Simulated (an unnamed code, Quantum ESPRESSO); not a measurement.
# Charging H-BN-H chair, 1 layer, part 2 of 5

Wanted: the capacitance of H-BN-H chair, 1 layer by the effective screening medium.

Quantum ESPRESSO 7.5; plane-wave DFT, PBE, GBRV ultrasoft pseudopotentials; geometry by the unnamed code with PAW datasets.

So far: Set-up; Relaxation with the unnamed code.

## Step 3: Self-consistent run: charge -0.017 e

ESM with bc3 puts vacuum below and a metal electrode at the cell's upper end, z = c/2, which holds the counter charge and sets the zero of potential. tot_charge counts missing electrons, so a negative value adds electrons. The energies and forces that the log prints for charged cells are not used here.

Level of this step: plane-wave DFT, PBE, GBRV ultrasoft pseudopotentials (Quantum ESPRESSO 7.5).

q0.in reads:

```
&control
  prefix = 'q0'
  outdir = './out'
  pseudo_dir = './pseudo'
  calculation = 'scf'
  tprnfor = .true.
/
&system
  ibrav = 0
  nat = 4
  ntyp = 3
  ecutwfc = 40
  ecutrho = 200
  occupations = 'smearing'
  smearing = 'fd'
  degauss = 0.004
  assume_isolated = 'esm'
  esm_bc = 'bc3'
  tot_charge = -0.017
/
&electrons
  conv_thr = 1e-08
  mixing_beta = 0.4
  electron_maxstep = 120
  mixing_mode = 'local-TF'
/
ATOMIC_SPECIES
  H   1.0080  h_pbe_v1.4.uspp.F.UPF
  N   14.0070  n_pbe_v1.2.uspp.F.UPF
  B   10.8100  b_pbe_v1.4.uspp.F.UPF
CELL_PARAMETERS angstrom
  2.59256861141568 0.00000000000000 0.00000000000000
  -1.29628430570784 2.24523027854013 0.00000000000000
  0.00000000000000 0.00000000000000 18.68666666670000
ATOMIC_POSITIONS crystal
  H   0.666666666667 0.333333333333 0.033480269827
  N   0.666666666667 0.333333333333 0.088842781124
  B   0.333333333333 0.666666666667 0.116451394306
  H   0.333333333333 0.666666666667 0.180576098350
K_POINTS automatic
  30 30 1 0 0 0
```

The run is started by

```
$ OMP_NUM_THREADS=1 mpirun -n 2 pw.x -nk 2 -in q0.in > q0.out
```

The program printed:

```text
Program PWSCF v.7.5 starts
[citation notice left out]

     Parallel version (MPI & OpenMP), running on       2 processor cores
     Number of MPI processes:                 2
     Threads/MPI process:                     1

     MPI processes distributed on     1 nodes
[...]
Current dimensions of program PWSCF are:
     Max number of different atomic species (ntypx) = 10
     Max number of k-points (npk) =  40000
     Max angular momentum in pseudopotentials (lmaxx) =  4
     Message from routine setup:
     using ibrav=0 with symmetry is DISCOURAGED, use correct ibrav instead

     K-points division:     npool     =       2
     Subspace diagonalization in iterative solution of the eigenvalue problem:
     a serial algorithm will be used

     G-vector sticks info
     --------------------
     sticks:   dense  smooth     PW     G-vecs:    dense   smooth      PW
     Sum         337     253     85                34875    24875    4617

     Using Slab Decomposition

     bravais-lattice index     =            0
     lattice parameter (alat)  =       4.8992  a.u.
     unit-cell volume          =     734.0398 (a.u.)^3
     number of atoms/cell      =            4
     number of atomic types    =            3
     number of electrons       =        10.02
     number of Kohn-Sham states=            9
     kinetic-energy cutoff     =      40.0000  Ry
     charge density cutoff     =     200.0000  Ry
     scf convergence threshold =      1.0E-08
     mixing beta               =       0.4000
     number of iterations used =            8  local-TF  mixing
     Exchange-correlation=  SLA  PW   PBX  PBC
                           (   1   4   3   4   0   0   0)

     Effective Screening Medium Method
     =================================
     Boundary Conditions: Vacuum-Slab-Metal
     total charge in unit cell        =  -0.0170
     grid points for fit at edges     =        4

     celldm(1)=   4.899245  celldm(2)=   0.000000  celldm(3)=   0.000000
     celldm(4)=   0.000000  celldm(5)=   0.000000  celldm(6)=   0.000000

     crystal axes: (cart. coord. in units of alat)
               a(1) = (   1.000000   0.000000   0.000000 )
               a(2) = (  -0.500000   0.866025   0.000000 )
               a(3) = (   0.000000   0.000000   7.207781 )

     reciprocal axes: (cart. coord. in units 2 pi/alat)
               b(1) = (  1.000000  0.577350 -0.000000 )
               b(2) = (  0.000000  1.154701  0.000000 )
               b(3) = (  0.000000 -0.000000  0.138739 )

     PseudoPot. # 1 for H  read from file:
     ./pseudo/h_pbe_v1.4.uspp.F.UPF
     Pseudo is Ultrasoft, Zval =  1.0
     Generated by new atomic code, or converted to UPF format
     Using radial grid of  615 points,  2 beta functions with:
                l(1) =   0
                l(2) =   0
     Q(r) pseudized with  8 coefficients,  rinner =    0.700

     PseudoPot. # 2 for N  read from file:
     ./pseudo/n_pbe_v1.2.uspp.F.UPF
     Pseudo is Ultrasoft + core correction, Zval =  5.0
     Generated by new atomic code, or converted to UPF format
     Using radial grid of  729 points,  4 beta functions with:
                l(1) =   0
                l(2) =   0
                l(3) =   1
                l(4) =   1
     Q(r) pseudized with  8 coefficients,  rinner =    0.900   0.900   0.900

     PseudoPot. # 3 for B  read from file:
     ./pseudo/b_pbe_v1.4.uspp.F.UPF
     Pseudo is Ultrasoft + core correction, Zval =  3.0
     Generated by new atomic code, or converted to UPF format
     Using radial grid of  781 points,  4 beta functions with:
                l(1) =   0
                l(2) =   0
                l(3) =   1
                l(4) =   1
     Q(r) pseudized with  8 coefficients,  rinner =    1.100   1.100   1.100

     atomic species   valence    mass     pseudopotential
     H                 1.00     1.00800     H ( 1.00)
     N                 5.00    14.00700     N ( 1.00)
     B                 3.00    10.81000     B ( 1.00)

      6 Sym. Ops. (no inversion) found

   Cartesian axes

     site n.     atom                  positions (alat units)
         1        H      tau(   1) = (   0.5000000   0.2886751   0.2413185  )
         2        N      tau(   2) = (   0.5000000   0.2886751   0.6403593  )
         3        B      tau(   3) = (  -0.0000000   0.5773503   0.8393561  )
         4        H      tau(   4) = (  -0.0000000   0.5773503   1.3015530  )

     number of k points=    91  Fermi-Dirac smearing, width (Ry)=  0.0040
                       cart. coord. in units 2pi/alat
        k(    1) = (   0.0000000   0.0000000   0.0000000), wk =   0.0022222
        k(    2) = (   0.0000000   0.0384900   0.0000000), wk =   0.0133333
        k(    3) = (   0.0000000   0.0769800   0.0000000), wk =   0.0133333
        k(    4) = (   0.0000000   0.1154701   0.0000000), wk =   0.0133333
        k(    5) = (   0.0000000   0.1539601   0.0000000), wk =   0.0133333
        k(    6) = (   0.0000000   0.1924501   0.0000000), wk =   0.0133333
        k(    7) = (   0.0000000   0.2309401   0.0000000), wk =   0.0133333
        k(    8) = (   0.0000000   0.2694301   0.0000000), wk =   0.0133333
        k(    9) = (   0.0000000   0.3079201   0.0000000), wk =   0.0133333
        k(   10) = (   0.0000000   0.3464102   0.0000000), wk =   0.0133333
[...]
k(   91) = (   0.3333333   0.5773503   0.0000000), wk =   0.0044444

     Dense  grid:    34875 G-vectors     FFT dimensions: (  24,  24, 160)

     Smooth grid:    24875 G-vectors     FFT dimensions: (  20,  20, 144)

     Initial potential from superposition of free atoms

     starting charge       9.9997, renormalised to      10.0170

     negative rho (up, down):  5.538E-05 0.000E+00
     Starting wfcs are   10 randomized atomic wfcs

     Self-consistent Calculation

     iteration #  1     ecut=    40.00 Ry     beta= 0.40
     Davidson diagonalization with overlap
     ethr =  1.00E-02,  avg # of iterations =  5.9

     negative rho (up, down):  1.228E-07 0.000E+00

     total energy              =     -29.05155092 Ry
     estimated scf accuracy    <       0.35205602 Ry

     iteration #  2     ecut=    40.00 Ry     beta= 0.40
[...]
total energy              =     -28.99964184 Ry
[...]
c_bands:  1 eigenvalues not converged
     c_bands:  1 eigenvalues not converged
[...]
negative rho (up, down):  5.480E-04 0.000E+00

[...]
total energy              =     -29.02689408 Ry
     estimated scf accuracy    <       0.00025304 Ry

     iteration # 13     ecut=    40.00 Ry     beta= 0.40
[...]
c_bands:  1 eigenvalues not converged
     c_bands:  1 eigenvalues not converged
     c_bands:  1 eigenvalues not converged
     c_bands:  1 eigenvalues not converged
     c_bands:  1 eigenvalues not converged
     c_bands:  1 eigenvalues not converged
     c_bands:  1 eigenvalues not converged
     c_bands:  2 eigenvalues not converged
     c_bands:  2 eigenvalues not converged
     c_bands:  2 eigenvalues not converged
     c_bands:  1 eigenvalues not converged
     c_bands:  1 eigenvalues not converged
     c_bands:  1 eigenvalues not converged
     c_bands:  1 eigenvalues not converged
     c_bands:  1 eigenvalues not converged
     c_bands:  1 eigenvalues not converged
     c_bands:  1 eigenvalues not converged
     c_bands:  2 eigenvalues not converged
     c_bands:  2 eigenvalues not converged
     c_bands:  2 eigenvalues not converged
     c_bands:  2 eigenvalues not converged
     c_bands:  2 eigenvalues not converged
     c_bands:  1 eigenvalues not converged
     c_bands:  1 eigenvalues not converged
     c_bands:  1 eigenvalues not converged
     c_bands:  1 eigenvalues not converged
     c_bands:  1 eigenvalues not converged
     c_bands:  1 eigenvalues not converged
     c_bands:  2 eigenvalues not converged
     c_bands:  2 eigenvalues not converged
     c_bands:  1 eigenvalues not converged
     c_bands:  2 eigenvalues not converged
     c_bands:  3 eigenvalues not converged
     c_bands:  1 eigenvalues not converged
     c_bands:  1 eigenvalues not converged
     c_bands:  1 eigenvalues not converged
     c_bands:  1 eigenvalues not converged
     c_bands:  1 eigenvalues not converged
[...]
negative rho (up, down):  6.154E-04 0.000E+00

[...]
total energy              =     -29.02718336 Ry
     estimated scf accuracy    <       0.00012955 Ry

     iteration # 14     ecut=    40.00 Ry     beta= 0.40
[...]
c_bands:  1 eigenvalues not converged
     c_bands:  2 eigenvalues not converged
     c_bands:  2 eigenvalues not converged
     c_bands:  1 eigenvalues not converged
     c_bands:  1 eigenvalues not converged
     c_bands:  1 eigenvalues not converged
     c_bands:  1 eigenvalues not converged
     c_bands:  1 eigenvalues not converged
     c_bands:  1 eigenvalues not converged
     c_bands:  2 eigenvalues not converged
     c_bands:  2 eigenvalues not converged
     c_bands:  1 eigenvalues not converged
     c_bands:  1 eigenvalues not converged
     c_bands:  1 eigenvalues not converged
     c_bands:  1 eigenvalues not converged
     c_bands:  1 eigenvalues not converged
     c_bands:  1 eigenvalues not converged
     c_bands:  2 eigenvalues not converged
     c_bands:  1 eigenvalues not converged
[...]
negative rho (up, down):  2.741E-04 0.000E+00

[...]
total energy              =     -29.02689379 Ry
     estimated scf accuracy    <       0.00004165 Ry

[...]
iteration # 20     ecut=    40.00 Ry     beta= 0.40
[...]
c_bands:  1 eigenvalues not converged
[...]
negative rho (up, down):  1.600E-04 0.000E+00

[...]
total energy              =     -29.02658037 Ry
     estimated scf accuracy    <       0.00000231 Ry

     iteration # 21     ecut=    40.00 Ry     beta= 0.40
[...]
c_bands:  1 eigenvalues not converged
     c_bands:  1 eigenvalues not converged
[...]
negative rho (up, down):  1.263E-04 0.000E+00

[...]
total energy              =     -29.02651076 Ry
     estimated scf accuracy    <       0.00000128 Ry

     iteration # 22     ecut=    40.00 Ry     beta= 0.40
[...]
negative rho (up, down):  1.176E-04 0.000E+00

[...]
total energy              =     -29.02646774 Ry
     estimated scf accuracy    <       0.00000185 Ry

     iteration # 23     ecut=    40.00 Ry     beta= 0.40
[...]
negative rho (up, down):  1.141E-04 0.000E+00

[...]
total energy              =     -29.02649510 Ry
     estimated scf accuracy    <       0.00000060 Ry

     iteration # 24     ecut=    40.00 Ry     beta= 0.40
[...]
negative rho (up, down):  1.150E-04 0.000E+00

[...]
total energy              =     -29.02648833 Ry
     estimated scf accuracy    <       0.00000012 Ry

     iteration # 25     ecut=    40.00 Ry     beta= 0.40
[...]
negative rho (up, down):  1.198E-04 0.000E+00

[...]
total energy              =     -29.02648565 Ry
     estimated scf accuracy    <       0.00000001 Ry

     iteration # 26     ecut=    40.00 Ry     beta= 0.40
[...]
negative rho (up, down):  1.225E-04 0.000E+00

[...]
total energy              =     -29.02648719 Ry
     estimated scf accuracy    <       0.00000001 Ry

     iteration # 27     ecut=    40.00 Ry     beta= 0.40
[...]
negative rho (up, down):  1.267E-04 0.000E+00

[...]
End of self-consistent calculation

          k = 0.0000 0.0000 0.0000 (  3083 PWs)   bands (ev):

   -22.6112 -13.3713  -6.9145  -5.1774  -5.1774  -2.0609  -0.8079   0.1811
     1.0028

          k = 0.0000 0.0385 0.0000 (  3083 PWs)   bands (ev):

   -22.5909 -13.3518  -6.9004  -5.2815  -5.2120  -2.0331  -0.7763   0.2119
     1.0349

          k = 0.0000 0.0770 0.0000 (  3079 PWs)   bands (ev):

   -22.5302 -13.2937  -6.8597  -5.5791  -5.3125  -1.9501  -0.6815   0.3057
     1.1315

          k = 0.0000 0.1155 0.0000 (  3081 PWs)   bands (ev):

   -22.4298 -13.1981  -6.8002  -6.0296  -5.4692  -1.8126  -0.5236   0.4616
     1.2940

          k = 0.0000 0.1540 0.0000 (  3107 PWs)   bands (ev):

   -22.2909 -13.0672  -6.8063  -6.5097  -5.6690  -1.6221  -0.3026   0.6788
     1.5177

          k = 0.0000 0.1925 0.0000 (  3117 PWs)   bands (ev):

   -22.1155 -12.9041  -7.3275  -6.5343  -5.8972  -1.3807  -0.0187   0.9575
     1.8082

[...]
the Fermi energy is    -2.0253 ev

!    total energy              =     -29.02648864 Ry
     estimated scf accuracy    <          3.7E-09 Ry
     smearing contrib. (-TS)   =      -0.00013256 Ry
     internal energy E=F+TS    =     -29.02635608 Ry

     The total energy is F=E-TS. E is the sum of the following terms:
     one-electron contribution =   -1605.32350121 Ry
     hartree contribution      =     804.29232180 Ry
     xc contribution           =      -9.89445437 Ry
     ewald contribution        =     781.89927770 Ry

     convergence has been achieved in  27 iterations

     negative rho (up, down):  1.267E-04 0.000E+00

     Forces acting on atoms (cartesian axes, Ry/au):

     atom    1 type  1   force =     0.00000000   -0.00000000   -0.00768437
     atom    2 type  2   force =     0.00000000   -0.00000000    0.00956708
     atom    3 type  3   force =     0.00000000    0.00000000   -0.00445984
     atom    4 type  1   force =     0.00000000   -0.00000000    0.00258350

     Total force =     0.013310     Total SCF correction =     0.000128

[...]
=------------------------------------------------------------------------------=
   JOB DONE.
=------------------------------------------------------------------------------=
[...]
```

Numbers from this step:

| Quantity | Value |
| --- | --- |
| Fermi energy | -2.025 eV |
| slope of the potential below | -0.005004 eV/Å |
| vacuum line at the lower end of the cell, over the Fermi level | 1.547 eV |
| slope of the potential above | -0.5287 eV/Å |
| vacuum line at the upper end of the cell, over the Fermi level | 2.026 eV |

Electrostatic potential energy of an electron; zero at the Fermi level. Potential energy, planar mean against z:

z (Å), potential energy, planar mean (eV) and a bar from the least value:
```
     -9.0        1.5 ##########################
     -8.5        1.5 ##########################
     -8.0        1.5 ##########################
     -7.5        1.5 ##########################
     -7.0        1.5 ##########################
     -6.5        1.5 ##########################
     -6.0        1.5 ##########################
     -5.5        1.5 ##########################
     -5.0        1.5 ##########################
     -4.5        1.5 ##########################
     -4.0        1.5 ##########################
     -3.5        1.5 ##########################
     -3.0        1.5 ##########################
     -2.5        1.4 ##########################
     -2.0        1.4 ##########################
     -1.5        1.3 ##########################
     -1.0        1.1 ##########################
     -0.5        0.8 #########################
      0.0        0.1 ########################
      0.5       -2.3 #####################
      1.0       -2.5 #####################
      1.5      -14.8 #####
      2.0      -18.5 
      2.5       -8.2 #############
      3.0        0.6 #########################
      3.5        1.4 ##########################
      4.0        4.0 #############################
      4.5        4.4 ##############################
      5.0        4.3 ##############################
      5.5        4.0 ##############################
      6.0        3.8 #############################
      6.5        3.5 #############################
      7.0        3.3 #############################
      7.5        3.0 ############################
      8.0        2.7 ############################
      8.5        2.5 ###########################
      9.0        2.2 ###########################
```

The run needed 27 iterations to bring the estimated error under 1e-08 Ry.

Inside the slab this potential holds the local part of the pseudopotentials, which can be repulsive at the nuclei; only its value in the vacuum has a meaning of its own.

Gauss's law asks for a slope of 180.95 q/A = -0.528 eV/Å in the gap; the run gives -0.529.

## Step 4: Self-consistent run: charge -0.0085 e

The charge is stepped; where the run before has converged, its density is the start.

q1.in is the input of step 3 with these lines changed:

```diff
@@ -1,3 +1,3 @@
 &control
-  prefix = 'q0'
+  prefix = 'q1'
   outdir = './out'
@@ -18,3 +18,3 @@
   esm_bc = 'bc3'
-  tot_charge = -0.017
+  tot_charge = -0.0085
 /
@@ -25,2 +25,3 @@
   mixing_mode = 'local-TF'
+  startingpot = 'file'
 /
```

The run is started by

```
$ cp -r out/q0.save out/q1.save
$ OMP_NUM_THREADS=1 mpirun -n 2 pw.x -nk 2 -in q1.in > q1.out
```

The program printed:

```text
[banner, memory and clock lines left out]
Program PWSCF v.7.5 starts
[...]
Message from routine setup:
[...]
number of electrons       =        10.01
     number of Kohn-Sham states=            9
     kinetic-energy cutoff     =      40.0000  Ry
     charge density cutoff     =     200.0000  Ry
[...]
number of k points=    91  Fermi-Dirac smearing, width (Ry)=  0.0040
[...]
Dense  grid:    34875 G-vectors     FFT dimensions: (  24,  24, 160)
[...]
The initial density is read from file :
[...]
negative rho (up, down):  1.266E-04 0.000E+00
     Starting wfcs are   10 randomized atomic wfcs
[...]
negative rho (up, down):  9.529E-05 0.000E+00
[...]
estimated scf accuracy    <       0.00040860 Ry
[...]
negative rho (up, down):  7.228E-05 0.000E+00
[...]
estimated scf accuracy    <       0.00040538 Ry
[...]
negative rho (up, down):  1.736E-05 0.000E+00
[...]
estimated scf accuracy    <       0.00036925 Ry
[...]
negative rho (up, down):  9.097E-06 0.000E+00
[...]
estimated scf accuracy    <       0.00006367 Ry
[...]
negative rho (up, down):  2.193E-05 0.000E+00
[...]
estimated scf accuracy    <       0.00003836 Ry
[...]
negative rho (up, down):  1.164E-05 0.000E+00
[...]
estimated scf accuracy    <       0.00011300 Ry
[...]
negative rho (up, down):  1.679E-05 0.000E+00
[...]
estimated scf accuracy    <       0.00005182 Ry
[...]
negative rho (up, down):  6.688E-05 0.000E+00
[...]
estimated scf accuracy    <       0.00000523 Ry
[...]
negative rho (up, down):  1.174E-04 0.000E+00
[...]
estimated scf accuracy    <       0.00000253 Ry
[...]
negative rho (up, down):  1.348E-04 0.000E+00
[...]
estimated scf accuracy    <       0.00000311 Ry
[...]
negative rho (up, down):  1.522E-04 0.000E+00
[...]
estimated scf accuracy    <       0.00000110 Ry
[...]
negative rho (up, down):  1.450E-04 0.000E+00
[...]
estimated scf accuracy    <       0.00000081 Ry
[...]
negative rho (up, down):  1.319E-04 0.000E+00
[...]
estimated scf accuracy    <       0.00000068 Ry
[...]
negative rho (up, down):  1.310E-04 0.000E+00
[...]
estimated scf accuracy    <       0.00000024 Ry
[...]
negative rho (up, down):  1.341E-04 0.000E+00
[...]
estimated scf accuracy    <       0.00000008 Ry
[...]
negative rho (up, down):  1.361E-04 0.000E+00
[...]
the Fermi energy is    -3.7662 ev
!    total energy              =     -29.02468343 Ry
     estimated scf accuracy    <          9.2E-09 Ry
     smearing contrib. (-TS)   =      -0.00008910 Ry
     internal energy E=F+TS    =     -29.02459433 Ry
[...]
one-electron contribution =   -1604.21203339 Ry
     hartree contribution      =     803.18015938 Ry
     xc contribution           =      -9.89199802 Ry
     ewald contribution        =     781.89927770 Ry
     convergence has been achieved in  16 iterations
     negative rho (up, down):  1.361E-04 0.000E+00
[...]
Total force =     0.012538     Total SCF correction =     0.000102
[...]
```

Read from the output:

* Fermi energy: -3.766 eV
* slope of the potential below: -0.003702 eV/Å
* vacuum line at the lower end of the cell, over the Fermi level: 1.358 eV
* slope of the potential above: -0.2643 eV/Å
* vacuum line at the upper end of the cell, over the Fermi level: 3.766 eV

The electrode's potential over the Fermi level goes from 2.026 to 3.766 eV, the far face's from 1.547 to 1.358 eV.

(Continued in part 3 of 5.)

[Logs are printed without paths, hosts, clocks, repeated set-up lines and the standing remarks that a program may print on its own settings, such as how far it seeks lower states.]

[Hosts, paths, dates, database ids (printed as entryN), source tags and the programs' standing remarks are cut or masked in the printed files.]

[Maps of the electrostatic potential energy from the unnamed code leave out the sawtooth potential of an applied field or a dipole correction, so their vacuum need not be flat; planar profiles and work functions include it.]
